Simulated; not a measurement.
LaCoO3: relaxation

Run with:

```bash
dft run input.yaml --threads 2 --pin off --max-ram 4096MiB --backend cpu --events-out ev --progress --plain --runs-dir out
```

The input file (plane waves):

```yaml
crystal:
  lattice:
    - [3.96995263, 0.0, 0.0]
    - [0.0, 3.96995263, 0.0]
    - [0.0, 0.0, 7.93990526]
  atoms:
    - { symbol: Co, position: [0.0, 0.0, 0.0], spin: 4.0 }
    - { symbol: Co, position: [0.0, 0.0, 0.5], spin: 4.0 }
    - { symbol: O, position: [0.5, 0.0, 0.0] }
    - { symbol: O, position: [0.5, 0.0, 0.5] }
    - { symbol: O, position: [0.0, 0.5, 0.0] }
    - { symbol: O, position: [0.0, 0.5, 0.5] }
    - { symbol: O, position: [0.0, 0.0, 0.25] }
    - { symbol: O, position: [0.0, 0.0, 0.75] }
    - { symbol: La, position: [0.5, 0.5, 0.25] }
    - { symbol: La, position: [0.5, 0.5, 0.75] }
  symmetry: { detect: false, time_reversal: true }
kpoints:
  mp_grid: { grid: [6, 6, 3], shift: [0, 0, 0] }
magnetization:
  spin_polarized: true
scf:
  occupations: { method: fermi_dirac, width: 0.0463 }
  lower_state_search: "off"
hamiltonian:
  pseudopotentials: { kind: paw }
  xc: pbe
  hubbard:
    projectors: all-electron-ortho-atomic
    sites: [{ species: Co, l: d, u_eff: 3.19 }]
basis:
  ecutwfc: 420
  fft_grid_basis: typed
relax:
  max_steps: 60
  cell: { p_target: 0.0 }
output:
  forces: true
  stress: true
  eigenvalues: true
  bader: true
  populations: true
  elf: true
  write_potential: true
  volumetric_format: npy
  dos:
    e_range: [-12, 8]
    de: 0.05
    projected: { site_lists: { Co: [Co], La: [La], O: [O] } }
checkpoint:
  read: saved_state
```

Origin of the cell: a known structure type with other elements, at an estimated volume, so it need not be a known compound.

The saved state is a converged single point of the same cell, with its larger moments on Co1 up, Co2 up.

The program first moved the atoms by about 0.01 Å at random, to leave a saddle point that the symmetry would hold.

Steps («new basis» is an SCF on plane waves selected anew at the same cell):

```csv
step,ΔF (meV/atom),max force component (eV/Å),P (GPa),volume (Å³),SCF iterations,step was
1,0.0,0.175,-10.35,125.14,11,accepted
2,-31.9,0.125,-1.49,117.73,15,accepted
3,-31.6,0.451,0.51,116.39,19,rejected
4,-33.1,0.022,-0.24,116.85,41,accepted
5,-33.1,0.044,0.00,116.68,19,rejected
6,-33.2,0.010,0.01,116.68,27,accepted
7,-33.2,0.009,0.02,116.67,22,accepted
8,-33.2,0.003,0.02,116.67,26,accepted
9,-30.8,0.003,-0.35,116.67,10,new basis
10,-30.9,0.097,0.19,116.32,14,rejected
11,-30.9,0.007,-0.06,116.48,28,accepted
12,-30.9,0.033,0.00,116.44,16,rejected
13,-31.0,0.000,0.00,116.44,26,accepted
14,-30.8,0.000,-0.01,116.44,5,new basis
```

Step 1, with forces in eV/Å:

```xyz
10
Lattice="3.970 0.000 0.000 0.000 3.970 0.000 0.000 0.000 7.940" Properties=species:S:1:pos:R:3:forces:R:3 pbc="T T T" step=1
Co    0.001   -0.010   -0.002   -0.032    0.175    0.057
Co    0.002    0.009    3.974   -0.032   -0.030   -0.064
O     1.981    0.008    0.004    0.055   -0.024   -0.035
O     1.986    0.007    3.977   -0.024    0.026   -0.014
O     0.006    1.989    0.007   -0.018   -0.091   -0.046
O    -0.001    1.995    3.968    0.016   -0.047    0.003
O    -0.009    0.000    1.980    0.062    0.011    0.078
O    -0.007    0.007    5.955   -0.045   -0.004    0.050
La    1.979    1.984    1.993    0.051   -0.002   -0.038
La    1.994    1.987    5.959   -0.032   -0.013    0.008
```

Step 2, with forces in eV/Å:

```xyz
10
Lattice="3.892 0.000 0.000 0.000 3.892 -0.009 0.000 -0.018 7.772" Properties=species:S:1:pos:R:3:forces:R:3 pbc="T T T" step=2
Co    0.003    0.000    0.003   -0.048    0.124    0.004
Co   -0.003   -0.008    3.893    0.004    0.010   -0.079
O     1.946    0.014    0.002    0.028   -0.021    0.004
O     1.942   -0.006    3.893    0.019   -0.002    0.006
O     0.006    1.955   -0.001   -0.010   -0.112   -0.005
O    -0.003    1.938    3.881   -0.006    0.018    0.023
O     0.005   -0.001    1.944    0.020   -0.003    0.008
O    -0.021   -0.007    5.834    0.003   -0.006    0.014
La    1.970    1.943    1.928   -0.009   -0.005    0.125
La    1.931    1.929    5.832   -0.001   -0.003   -0.101
```

Step 4, with forces in eV/Å:

```xyz
10
Lattice="3.890 -0.001 0.000 -0.001 3.888 -0.005 0.000 -0.010 7.725" Properties=species:S:1:pos:R:3:forces:R:3 pbc="T T T" step=4
Co    0.000    0.003    0.002   -0.008    0.021    0.000
Co   -0.001   -0.002    3.866   -0.002    0.000   -0.013
O     1.944    0.008    0.003    0.006   -0.010    0.002
O     1.943    0.000    3.868    0.002    0.000   -0.004
O     0.001    1.949    0.000   -0.004   -0.016    0.001
O    -0.002    1.942    3.863    0.001    0.004    0.002
O     0.015    0.002    1.933   -0.001   -0.001    0.005
O    -0.023   -0.001    5.797    0.015   -0.006    0.003
La    1.969    1.941    1.929   -0.022    0.004    0.017
La    1.926    1.934    5.794    0.014    0.005   -0.012
```

Step 9, with forces in eV/Å:

```xyz
10
Lattice="3.888 0.000 0.000 0.000 3.887 -0.006 0.000 -0.012 7.721" Properties=species:S:1:pos:R:3:forces:R:3 pbc="T T T" step=9
Co   -0.001    0.003    0.003    0.000    0.000    0.000
Co   -0.001   -0.002    3.863    0.000    0.003    0.002
O     1.943    0.003    0.003   -0.002    0.001    0.000
O     1.943   -0.001    3.863    0.001   -0.002    0.001
O    -0.002    1.947    0.000    0.002    0.001    0.000
O    -0.001    1.941    3.860    0.000   -0.001    0.000
O     0.018    0.001    1.933    0.001    0.000   -0.002
O    -0.019   -0.005    5.793   -0.003   -0.001   -0.001
La    1.955    1.943    1.930   -0.001    0.000   -0.001
La    1.931    1.937    5.790    0.001    0.000    0.001
```

Step 14, with forces in eV/Å:

```xyz
10
Lattice="3.886 0.000 0.000 0.000 3.884 -0.006 0.000 -0.012 7.714" Properties=species:S:1:pos:R:3:forces:R:3 pbc="T T T" step=14
Co   -0.001    0.004    0.003    0.000    0.000    0.000
Co   -0.001   -0.003    3.860    0.000    0.000    0.000
O     1.942    0.004    0.003    0.000    0.000    0.000
O     1.942   -0.002    3.860    0.000    0.000    0.000
O    -0.001    1.946   -0.001    0.000    0.000    0.000
O    -0.001    1.940    3.856    0.000    0.000    0.000
O     0.019    0.000    1.931    0.000    0.000    0.000
O    -0.021   -0.006    5.788    0.000    0.000    0.000
La    1.953    1.943    1.928    0.000    0.000    0.000
La    1.932    1.936    5.785    0.000    0.000    0.000
```

| Item | Value |
| --- | --- |
| Free energy lowered by | 30.8 meV/atom |
| Volume change | -6.95 % |
| Final pressure | -0.01 GPa |
| Relaxation steps listed | 14 |
| Site moments at the end (small spheres, which read low) | Co1 +1.9, Co2 +1.9 μB |
| Total moment | 4.00 μB |

Caveats: no spin-orbit coupling, though heavy elements are present; the displaced walk ended near the symmetry of the start; the magnetic state was chosen at the start cell and may not be the lowest after relaxing; the program displaced the start to leave a saddle point.

It ran for 32 min on 2 threads of Intel(R) Xeon(R) Platinum 8488C (Sapphire Rapids), on a shared host, peak memory 1.1 GiB, from a saved density.
